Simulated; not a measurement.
Computed with an electronic-structure code, DFT PBE, scalar-relativistic, plane waves, PAW. Cutoff 420 eV, Γ-centred meshes of about 0.25 Å⁻¹ or finer for metals and 0.3 Å⁻¹ for insulators (2π included), Gaussian smearing. No spin polarisation.

Temperature and zero-point effects are left out.

Two forms of Ge2Sb2Se were relaxed alike.

A. Space group Amm2 (No. 38), orthorhombic, a = 11.483 Å, b = 4.193 Å, c = 7.165 Å. Ge has 1 Se at 2.41 Å and 3 Sb at 2.70–2.71 Å; around Sb lie 3 Ge at 2.70–2.71 Å; around Se lie 2 Ge at 2.41 Å.

B. Space group R-3m (No. 166), trigonal, a = 4.100 Å, c = 25.406 Å. Around Ge lie 3 Se at 2.86 Å and 3 Sb at 2.88 Å; Sb is surrounded by 3 Ge at 2.88 Å and 3 Sb at 3.08 Å; Se is surrounded by 6 Ge at 2.86 Å.

Question: Which is lower in energy, and by how much?

Answer: A is lower, by 18 meV/atom. A has space group Amm2 (No. 38), 34.5 Å³/atom and a gap of 0.17 eV on its mesh; B has space group R-3m (No. 166), 24.7 Å³/atom and no gap. Counting Ge or Sb atoms around Se (for each partner element, those within 1.25 times its shortest distance or 1.15 times the sum of covalent radii, where it is the nearest in units of that sum or under 1.3; the shortest distance is added where it exceeds 1.18 times the sum of covalent radii), A has Se 2 and B has Se 6 from 2.9 Å. Even the lower one lies +0.06 eV/atom against the reference forms of the elements (uncorrected), so neither is stable at this level. Both come from trial cells of a structure search, whose lowest cell (Cmc2_1, 30.1 Å³/atom) lies 59 meV/atom below the lower of the two.

For metals, differences of a few meV/atom aren't resolved. No dispersion correction is applied, so the spacing and binding between layers, chains or molecules are poorly described (Amm2), and this can change margins and order among such cells. These runs have no spin–orbit coupling, which can matter for Sb. Kohn–Sham gaps at this level usually fall short of measured ones. The missing spin–orbit coupling can work the other way here. Small gaps are read on the mesh alone, and bands can cross between its points. Cells relaxed within their symmetry can be saddle points. Some types were kept out of the candidates beforehand, so the set may lack a known form.

Timing: 3 of the runs behind this (PBE cell relaxation; inputs of 5 to 10 atoms) took 2.6 to 11 min of wall time each, on one thread of Intel Xeon Platinum 8259CL (Skylake/Cascade Lake). Launch command: `dft run input.yaml --threads 1 --pin off --max-ram 2560MiB --backend cpu --events-out ev --progress --plain --runs-dir out`. The hosts were shared, and the program was a development build.
